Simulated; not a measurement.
# Cu2Se: the cost of one run

Method: DFT PBE, with the methods named in each step.

**1. Starting point**

It takes space group Fm-3m (No. 225, cubic). The conventional cell has a = 5.802 Å, b = 5.802 Å, c = 5.802 Å, α = 90.00°, β = 90.00°, γ = 90.00°. Cu (site symmetry -43m) is surrounded by 4 Se at 2.51 Å. Se (site symmetry m-3m) has 8 Cu at 2.51 Å as nearest neighbours.

Structure file:

```cif
data_structure
_symmetry_space_group_name_H-M 'P 1'
_symmetry_Int_Tables_number 1
_cell_length_a 4.1026
_cell_length_b 4.1026
_cell_length_c 4.1026
_cell_angle_alpha 60.000
_cell_angle_beta 60.000
_cell_angle_gamma 60.000
_cell_volume 48.83
loop_
_atom_site_label
_atom_site_type_symbol
_atom_site_fract_x
_atom_site_fract_y
_atom_site_fract_z
_atom_site_occupancy
Cu1 Cu 0.75000 0.75000 0.75000 1
Cu2 Cu 0.25000 0.25000 0.25000 1
Se1 Se 0.00000 0.00000 0.00000 1
```

Atoms are numbered in the order of the input: Cu1, Cu2, Se3.

**2. Cell and atoms relaxed, PAW**

input.yaml

```yaml
crystal:
  lattice:
    - [0.0, 2.901009, 2.901009]
    - [2.901009, 0.0, 2.901009]
    - [2.901009, 2.901009, 0.0]
  atoms:
    - { symbol: Cu, position: [0.75, 0.75, 0.75] }
    - { symbol: Cu, position: [0.25, 0.25, 0.25] }
    - { symbol: Se, position: [0.0, 0.0, 0.0] }
kpoints:
  mp_grid: { grid: [11, 11, 11] }
scf:
  occupations: { method: fermi_dirac, width: 0.05 }
hamiltonian:
  xc: pbe
  pseudopotentials: { kind: paw }
output:
  forces: true
  stress: true
relax:
  f_tol: 0.005
  max_steps: 50
  cell: {}
```

Started as:

```
$ dft run input.yaml --threads 1 --pin off --max-ram 3072MiB --backend cpu --events-out ev --progress --plain --runs-dir out
```

**Question.** How long does this run take on 1 thread of Intel Xeon Platinum 8375C at 2.90GHz (Ice Lake), shared host, and how much memory does it need?

About 15 s, with a peak of 0.43 GiB.
